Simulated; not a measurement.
AlGa2P3 as one 6-atom ordering (Imm2) on the zincblende lattice at its r2SCAN geometry, run in a plane-wave code at 3 levels of theory. The cell comes from a prototype generator: it can be a known phase or a hypothetical one. No magnetic order is allowed.

The PBE+SOC input:
```yaml
crystal:
  lattice:
    - [-1.9311216733, 5.7929231767, 2.7300511852]
    - [1.9311216733, -5.7929231767, 2.7300511852]
    - [1.9311216733, 5.7929231767, -2.7300511852]
  atoms:
    - { symbol: Al, position: [-0.0004413442, -0.0004413442, 0.0] }
    - { symbol: P, position: [0.7496382428, 0.2496382428, 0.5] }
    - { symbol: Ga, position: [0.6670529125, 0.0001418876, 0.6669110249] }
    - { symbol: P, position: [0.4170330688, 0.2502596631, 0.1667734057] }
    - { symbol: Ga, position: [0.3332308627, 0.0001418876, 0.3330889751] }
    - { symbol: P, position: [0.0834862575, 0.2502596631, 0.8332265943] }
kpoints:
  mp_grid: { grid: [8, 8, 8] }
  band_path:
    path:
      - [0.0, 0.0, 0.0]
      - [0.5, -0.5, 0.5]
      - [0.2777820153, -0.2777820153, 0.7222179847]
      - [-0.2777820153, 0.2777820153, 0.2777820153]
      - [0.3055246781, 0.3055246781, -0.3055246781]
      - [0.6944753219, -0.3055246781, 0.3055246781]
      - [0.0, 0.5, 0.0]
      - [0.25, 0.25, 0.25]
      - [0.5, 0.0, 0.0]
      - [0.45, -0.45, 0.45]
    npoints: 1
hamiltonian:
  xc: pbe
scf:
  occupations: { method: fixed }
  n_extra_bands: 10
magnetization:
  noncollinear: true
  spin_orbit: true
output:
  forces: true
  stress: true
  eigenvalues: true
```

Main results, then, where recorded, the levels near the gap in eV from the Fermi energy (columns number the bands from 0), one row a point of the path (Γ, X, F₀, Σ₀, Λ₀, G₀, R, W, S, Γ–X (0.90)):
```
Crystal: 6 atoms, lattice volume = 122.163 Å³
Symmetry: 4 space group operations + 4 with time reversal
Magnetic group: BNS 44.230 (UNI 328)
```
```
Basis set: ecut = 420 eV, 2405 PW (Γ), FFT grids on a1+a2, a2+a3, a3
k-points: 95 of 512 (time reversal used)
SCF 1 converged in 8 iterations: F = -10373.699559 eV  dr2 = 5.30e-8
Free energy (F): -10373.699559 eV
Fermi energy:    6.375131 eV
--- Forces (eV/Å), atoms counted from 1 ---
  atom   1  Al      0.00000      0.00000      0.00806
  atom   2  P       0.00000      0.00000      0.06756
  atom   3  Ga      0.00000    -0.00357    -0.00362
  atom   4  P       0.00000    -0.05575    -0.03419
  atom   5  Ga      0.00000      0.00357    -0.00362
  atom   6  P       0.00000      0.05575    -0.03419
--- Stress (GPa, compression-positive) ---
        2.093714       0.000000       0.000000
        0.000000       2.090043       0.000000
        0.000000       0.000000       2.085029
  P = ⅓ Tr σ = 2.0896 GPa (20.896 kbar)
```
```tsv
band_34	band_35	band_36	band_37	band_38	band_39	band_40	band_41	band_42	band_43	band_44	band_45	band_46	band_47	band_48	band_49
-1.824	-1.824	-1.781	-1.781	-0.080	-0.080	-0.007	-0.007	0.000	0.000	2.118	2.118	2.634	2.634	2.746	2.746
-2.495	-2.495	-2.002	-2.002	-1.885	-1.885	-0.536	-0.536	-0.396	-0.396	1.608	1.608	1.946	1.946	3.337	3.337
-2.478	-2.455	-2.450	-2.450	-2.364	-2.354	-2.329	-2.324	-1.342	-1.340	1.883	1.888	2.001	2.004	2.483	2.484
-2.478	-2.455	-2.450	-2.450	-2.364	-2.354	-2.329	-2.324	-1.342	-1.340	1.883	1.888	2.001	2.004	2.483	2.484
-1.915	-1.915	-0.976	-0.976	-0.922	-0.922	-0.881	-0.881	-0.827	-0.827	1.921	1.921	1.970	1.970	2.621	2.621
-1.915	-1.915	-0.976	-0.976	-0.922	-0.922	-0.881	-0.881	-0.827	-0.827	1.921	1.921	1.970	1.970	2.621	2.621
-3.443	-3.443	-2.333	-2.333	-2.301	-2.301	-1.041	-1.041	-0.983	-0.983	1.963	1.963	3.927	3.927	4.101	4.101
-3.238	-3.201	-2.303	-2.301	-2.162	-2.154	-1.417	-1.407	-1.328	-1.320	2.820	2.824	3.341	3.353	4.276	4.278
-1.579	-1.579	-1.530	-1.530	-1.358	-1.358	-1.038	-1.038	-0.980	-0.980	1.914	1.914	2.852	2.852	3.162	3.162
-2.493	-2.492	-2.228	-2.218	-1.665	-1.653	-0.597	-0.595	-0.350	-0.348	1.650	1.655	1.988	1.991	3.321	3.324
```

PBE+SOC gives an indirect gap of 1.61 eV, from Γ to X; the least direct gap is 2.00 eV at Γ–X (0.90 of the way from Γ).

r2SCAN. Against the first input these blocks differ (the band path and keys that only write files left aside):
```yaml
hamiltonian:
  xc: r2scan
scf:
  occupations: { method: fixed }
  n_extra_bands: 5
```
(magnetization left out)

```
Basis set: ecut = 500 eV, 3099 PW (Γ), FFT grids on a1+a2, a2+a3, a3
k-points: 95 of 512 (time reversal used)
SCF 1 converged in 7 iterations: F = -10402.017038 eV  dr2 = 6.47e-9
Free energy (F): -10402.017038 eV
Fermi energy:    6.173612 eV
--- Forces (eV/Å), atoms counted from 1 ---
  atom   1  Al      0.00000      0.00000    -0.00047
  atom   2  P       0.00000      0.00000    -0.00198
  atom   3  Ga      0.00000    -0.00060      0.00013
  atom   4  P       0.00000    -0.00255      0.00111
  atom   5  Ga      0.00000      0.00060      0.00013
  atom   6  P       0.00000      0.00255      0.00111
--- Stress (GPa, compression-positive) ---
        0.019368       0.000000       0.000000
        0.000000       0.019213       0.000000
        0.000000       0.000000       0.013222
  P = ⅓ Tr σ = 0.0173 GPa (0.173 kbar)
```
```tsv
band_17	band_18	band_19	band_20	band_21	band_22	band_23	band_24
-1.876	-1.836	-0.011	0.000	0.000	2.608	2.970	3.226
-2.583	-2.043	-1.910	-0.538	-0.386	1.912	2.260	3.773
-2.537	-2.527	-2.433	-2.400	-1.374	2.189	2.318	2.816
-2.537	-2.527	-2.433	-2.400	-1.374	2.189	2.318	2.816
-1.974	-0.989	-0.913	-0.907	-0.845	2.242	2.377	3.061
-1.974	-0.989	-0.913	-0.907	-0.845	2.242	2.377	3.061
-3.527	-2.389	-2.366	-1.036	-1.031	2.388	4.301	4.506
-3.302	-2.341	-2.184	-1.448	-1.355	3.222	3.794	4.634
-1.581	-1.579	-1.387	-1.033	-1.026	2.325	3.203	3.554
-2.577	-2.267	-1.682	-0.599	-0.338	1.958	2.304	3.760
```

With r2SCAN the valence top lies at Γ and the conduction bottom at X, 1.91 eV higher; the smallest vertical gap, at Γ–X (0.90 of the way from Γ), is 2.30 eV. The mean stress is close to zero (0.02 GPa).

**Question.** In the first input these blocks are replaced (the band path and keys that only write files left aside):
```yaml
kpoints:
  mp_grid: { grid: [6, 6, 6] }
hamiltonian:
  xc: hse06
scf:
  occupations: { method: fixed }
  n_extra_bands: 5
```
(magnetization left out)
What comes out?

**Answer.**
```
Basis set: ecut = 420 eV, 2405 PW (Γ), FFT grids on a1+a2, a2, a2+a3
k-points: 46 of 216 (time reversal used)
SCF 1 stopped early in 2 iterations: F = -10373.511022 eV  dr2 = 2.29e-4
Exchange kernel: α = 0.2500, screened, ω = 0.2079 Å⁻¹, Wigner–Seitz truncation, v(0) = 1046.8458 eV·Å³, q-mesh 6×6×6
SCF 2 stopped early in 7 iterations: F = -10376.651592 eV  dr2 = 1.83e-6
hybrid outer 1: dexx = +2.124e-2 eV, tail = 5.40e-5 eV
SCF 3 converged in 6 iterations: F = -10376.651266 eV  dr2 = 7.30e-10
hybrid outer 2: dexx = +2.330e-6 eV, tail = 3.22e-8 eV, Δε = 2.41e-3 eV, ΔF = 7.83e-3 eV/Å
Free energy (F): -10376.651266 eV
Fermi energy:    5.904549 eV
--- Forces (eV/Å), atoms counted from 1 ---
  atom   1  Al      0.00000      0.00000      0.01025
  atom   2  P       0.00000      0.00000      0.04353
  atom   3  Ga      0.00000    -0.00449    -0.00431
  atom   4  P       0.00000    -0.03964    -0.02256
  atom   5  Ga      0.00000      0.00449    -0.00431
  atom   6  P       0.00000      0.03964    -0.02256
--- Stress (GPa, compression-positive) ---
        0.444051       0.000000       0.000000
        0.000000       0.382762       0.000000
        0.000000       0.000000       0.368401
  P = ⅓ Tr σ = 0.3984 GPa (3.984 kbar)
```
```tsv
band_17	band_18	band_19	band_20	band_21	band_22	band_23	band_24
-1.948	-1.931	-0.009	-0.001	0.000	3.042	3.434	3.584
-2.705	-2.122	-1.980	-0.568	-0.390	2.282	2.725	4.347
-2.650	-2.649	-2.541	-2.516	-1.428	2.623	2.719	3.270
-2.650	-2.649	-2.541	-2.516	-1.428	2.623	2.719	3.270
-2.062	-1.039	-0.947	-0.934	-0.873	2.700	2.849	3.462
-2.062	-1.039	-0.947	-0.934	-0.873	2.700	2.849	3.462
-3.717	-2.484	-2.478	-1.078	-1.073	2.826	4.815	4.967
-3.456	-2.443	-2.279	-1.508	-1.408	3.719	4.251	5.148
-1.646	-1.641	-1.445	-1.075	-1.069	2.777	3.698	3.987
-2.703	-2.360	-1.739	-0.627	-0.344	2.329	2.772	4.331
```
HSE06 gives an indirect gap of 2.28 eV, from Γ to X; the least direct gap is 2.67 eV at X. The mean stress, +0.4 GPa, is small, and the program warns that its thresholds are loose for a hybrid's stress.

Small level splittings and stresses of the hybrids carry the error of their coarser meshes.

Totals of different functionals, or with and without spin-orbit coupling, can't be compared.

Only the levels marked +SOC include spin-orbit coupling.

Time and hardware: 6 timed runs behind this (inputs of 6 atoms) needed 13 to 91 s of wall time each (median 48 s), on 2 threads of AMD EPYC 7R13 (Zen 3), plus one NVIDIA H100 GPU for 2 of the runs. Of these: PBE band structure, 17 s on 2 threads; r2SCAN single point, 27 s on 2 threads; PBE relaxation, 69 s on 2 threads; r2SCAN relaxation, 72 s on 2 threads; HSE06 single point, 91 s on one NVIDIA H100 GPU, with 2 threads. Each time covers all that its run computed. The hosts were shared, and the program was a development build.
